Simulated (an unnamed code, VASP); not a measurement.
**One calculation of As, two programs**

Contents of INCAR:

```
  AGGAC = 1.0
  AGGAX = 1.0
  ALDAC = 0.0
  ALDAX = 1.0
  ALGO = Normal
  EDIFF = 1E-6
  EDIFFG = -0.01
  ENCUT = 600
  GGA = B5
  IBRION = 2
  ISIF = 3
  ISMEAR = -1
  LASPH = True
  LCHARG = False
  LREAL = False
  LWAVE = False
  NELM = 80
  NSW = 80
  PREC = Accurate
  SIGMA = 0.1
```

KPOINTS

```
k-points
0
Gamma
  9 9 9
```

Contents of POSCAR:

```
As
1.0
    0.0000000000      2.9125201240      2.9125201240
    2.9125201240      0.0000000000      2.9125201240
    2.9125201240      2.9125201240      0.0000000000
As
2
Direct
    0.1250000000      0.1250000000      0.1250000000
    0.8750000000      0.8750000000      0.8750000000
```

Input for the unnamed code:

```yaml
crystal:
  lattice:
    - [0.0, 2.912520124, 2.912520124]
    - [2.912520124, 0.0, 2.912520124]
    - [2.912520124, 2.912520124, 0.0]
  atoms:
    - { symbol: As, position: [0.125, 0.125, 0.125] }
    - { symbol: As, position: [0.875, 0.875, 0.875] }
hamiltonian:
  xc: blyp
  pseudopotentials:
    kind: paw
    paw:
      As: "pseudopotentials/As.paw"
basis:
  ecutwfc: 420
  fft_grid_basis: typed
kpoints:
  mp_grid: { grid: [9, 9, 9], shift: [0, 0, 0] }
magnetization:
  spin_polarized: false
scf:
  occupations: { method: fermi_dirac, width: 0.1 }
relax:
  max_steps: 60
  f_tol: 0.01
  cell: {}
```

The cell was built by a generator and needn't be a form met in nature.

Alike in both runs: task relaxation of cell and atoms; functional BLYP; k mesh 9 × 9 × 9; occupations fermi-dirac, width 0.1 eV; no spin polarisation.

|  | VASP | unnamed code |
| --- | --- | --- |
| version | VASP 6.6.1 | unnamed code |
| potentials or method | VASP PAW PBE potentials, release 64 (As) | plane waves (420 eV) with PAW, scalar-relativistic |
| plane-wave cutoff (eV) | 600 | 420 |
| valence electrons in the cell | 10 | 30 |

|  | VASP | unnamed code | unnamed code less VASP |
| --- | --- | --- | --- |
| relaxed volume (Å³/atom) | 30.87 | 30.72 | -0.145 |
| relaxed cell length with the largest relative difference (Å) | 4.436 | 4.429 | -0.0069 |
| energy change over the relaxation (meV/atom) | -221 | -210 | +11.7 |

The two sets of potentials don't hold the same shells in valence.

Caveats: the volume moved by over 15 % (VASP); the PAW data sets were made with another functional, which shifts forces and pressure a little (VASP).

Run times:

|  | unnamed code | VASP |
| --- | --- | --- |
| wall time | 11 s | not given |
| run on | 2 threads | 1 core |
| processor | Arm Neoverse N1 | Intel Xeon 6975P-C (Granite Rapids) |
| launch command | not recorded | `mpirun -np 1 vasp_std > vasp.out` |

Each run was timed once on a shared host, so it is rough. The unnamed code's time covers its whole relaxation, of 7 steps. The unnamed code was a development build. These times show the scale of the cost.
